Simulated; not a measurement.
# BN, 2 atoms: a single-point run on a GPU

The task is the ground state of BN in a cell of 2 atoms at the typed geometry. How long does it take, and what comes out?

Program: development build. Level of theory: DFT, HSE06, PAW, task scf. These are calculated values, not measurements.

### 1 The system as given

It takes space group P-6m2 (No. 187, hexagonal). Conventional cell: a = 2.512 Å, b = 2.512 Å, c = 12.000 Å, α = 90.00°, β = 90.00°, γ = 120.00°. Around B (site symmetry -6m2) lie 3 N at 1.45 Å. N (site symmetry -6m2) is surrounded by 3 B at 1.45 Å.

Coordinates:

```cif
data_structure
_symmetry_space_group_name_H-M 'P 1'
_symmetry_Int_Tables_number 1
_cell_length_a 2.5120
_cell_length_b 2.5120
_cell_length_c 12.0000
_cell_angle_alpha 90.000
_cell_angle_beta 90.000
_cell_angle_gamma 120.000
_cell_volume 65.58
loop_
_atom_site_label
_atom_site_type_symbol
_atom_site_fract_x
_atom_site_fract_y
_atom_site_fract_z
_atom_site_occupancy
B1 B 0.33333 0.66667 0.50000 1
N1 N 0.66667 0.33333 0.50000 1
```

### 2 Running it

The input, input.yaml:

```yaml
accuracy: medium
crystal:
  lattice:
    - [2.5120000000, 0.0000000000, 0.0000000000]
    - [-1.2560000000, 2.1754558143, 0.0000000000]
    - [0.0000000000, 0.0000000000, 12.0000000000]
  atoms:
    - { symbol: B, position: [0.333333333333, 0.666666666667, 0.500000000000] }
    - { symbol: N, position: [0.666666666667, 0.333333333333, 0.500000000000] }
kpoints:
  mp_grid: { grid: [6, 6, 1] }
hamiltonian:
  xc: hse06
  pseudopotentials: { kind: paw, root: pseudopotentials }
scf:
  occupations: { method: fixed }
  n_bands: 22
  convergence: { dr2_threshold: 1.0e-11 eV }
output:
  optics: {}
```

Launch:

```sh
$ dft run input.yaml --threads 8 --events-out ev
```

The file ev holds the program's event stream: a line an event, wall_s in seconds from launch. This is an excerpt: events on set-up of hardware, phases and memory, routine notices, empty fields, the tables of k points, levels and occupations and some bookkeeping fields are left out, and numbers are rounded. The stream was stored slimmed: long arrays are kept only as their count, sum of squares and largest size, and of events that repeat many times not all were kept.

ev (excerpt; [...] marks lines left out):

```text
{"event":"step_started","wall_s":0.030,"data":{"kind":"scf"}}
{"event":"scf_started","wall_s":0.641,"data":{"index":0,"role":"warmup_semilocal_functional"}}
{"event":"scf_iter","wall_s":1.117,"data":{"iter":1,"output_side_evaluated":false,"harris_foulkes_ev":-544.236652,"e_count_term_ev":0.0,"delta":0.09153,"dr2_ev":5.454579,"dr2_onsite_ev":0.033,"dr2_onsite_gated":true,"dr2_pauli_tau_gated":false,"ethr_ev":0.06821,"mixer_reset":false}}
[...]
{"event":"scf_started","wall_s":1.251,"data":{"index":1,"role":"production"}}
{"event":"scf_iter","wall_s":2.289,"data":{"iter":1,"output_side_evaluated":false,"harris_foulkes_ev":-542.506747,"e_count_term_ev":0.0,"delta":0.004462,"dr2_ev":0.007389,"dr2_onsite_ev":0.000826,"dr2_onsite_gated":true,"dr2_pauli_tau_gated":false,"ethr_ev":8.838e-05,"mixer_reset":false}}
[...]
{"event":"hybrid_cycle","wall_s":2.884,"data":{"n":1,"exchange_loop_cycle":1,"n_ace_builds":2,"fock_grid_precision":"f64","dexx_ev":0.002373,"tail_in_hand":false,"trace_gap_ev":0.0,"free_energy_ev":-542.505978,"orbital_symmetrization_band_energy_change_ev":7.374e-11}}
{"event":"scf_started","wall_s":2.886,"data":{"index":2,"role":"production"}}
[...]
{"event":"hybrid_cycle","wall_s":3.600,"data":{"n":2,"exchange_loop_cycle":2,"frozen_exchange_descent_ev":0.0002581,"n_ace_builds":3,"fock_grid_precision":"f64","dexx_ev":3.451e-05,"tail_in_hand":false,"trace_gap_ev":0.0,"free_energy_ev":-542.50627,"orbital_symmetrization_band_energy_chang [...]
{"event":"scf_started","wall_s":3.602,"data":{"index":3,"role":"production"}}
{"event":"scf_iter","wall_s":3.638,"data":{"iter":1,"output_side_evaluated":false,"harris_foulkes_ev":-542.506277,"e_count_term_ev":0.0,"delta":8.893e-05,"dr2_ev":3.654e-06,"dr2_onsite_ev":1.556e-08,"dr2_onsite_gated":true,"dr2_pauli_tau_gated":false,"ethr_ev":8.627e-08,"mixer_reset":false}}
[...]
{"event":"exchange_sweep/point","wall_s":6.409,"data":{"swept":0,"total":7,"swept_on_device":0}}
{"event":"exchange_sweep/point","wall_s":8.243,"data":{"swept":1,"total":7,"swept_on_device":1}}
{"event":"exchange_sweep/point","wall_s":8.756,"data":{"swept":2,"total":7,"swept_on_device":2}}
{"event":"exchange_sweep/point","wall_s":9.264,"data":{"swept":3,"total":7,"swept_on_device":3}}
{"event":"exchange_sweep/point","wall_s":9.773,"data":{"swept":4,"total":7,"swept_on_device":4}}
{"event":"exchange_sweep/point","wall_s":10.282,"data":{"swept":5,"total":7,"swept_on_device":5}}
{"event":"exchange_sweep/point","wall_s":10.792,"data":{"swept":6,"total":7,"swept_on_device":6}}
{"event":"exchange_sweep/point","wall_s":11.293,"data":{"swept":7,"total":7,"swept_on_device":7}}
{"event":"finished","wall_s":11.315,"data":{"n_iterations":21,"converged":true,"free_energy_ev":-542.506276,"memory":{"peak_rss_gib":2.501282}}}
{"event":"device_alloc_peak","wall_s":11.369,"data":{"alloc_peak_gib":[6.529918]}}
{"event":"step_finished","wall_s":11.370,"data":{"kind":"scf"}}
```

Run time: 12 s. Hardware: 1 × NVIDIA GB300 with 8 threads of Arm Neoverse V2 (Grace), shared host; peak host memory 2.5 GiB. GPU memory at its peak: 6.5 GiB.

### 3 What the events give

Residual in the first SCF:

(pass, log10 dr2): (1, 0.7), (2, -0.2), (3, -1.2), (4, -2.5), (5, -4.2)

Where the time went, from the events:

```
       stage  seconds  share (%)
    start-up     0.64          6
   first SCF      0.6          5
all after it       10         89
```

### 4 Outcome

| quantity | value |
| --- | --- |
| time per pass of the first SCF | 0.12 s |
| free energy | -542.5063 eV (-271.2531 eV/atom) |
| electrons solved for | 8 |
| SCF passes in all | 21 |
| cycles of the exchange loop | 3 |
| wall time | 12 s (1 × NVIDIA GB300 with 8 threads of Arm Neoverse V2 (Grace), shared host) |

**Reading.** The largest share of the engine's clock (89 %) was the work after the first SCF. 
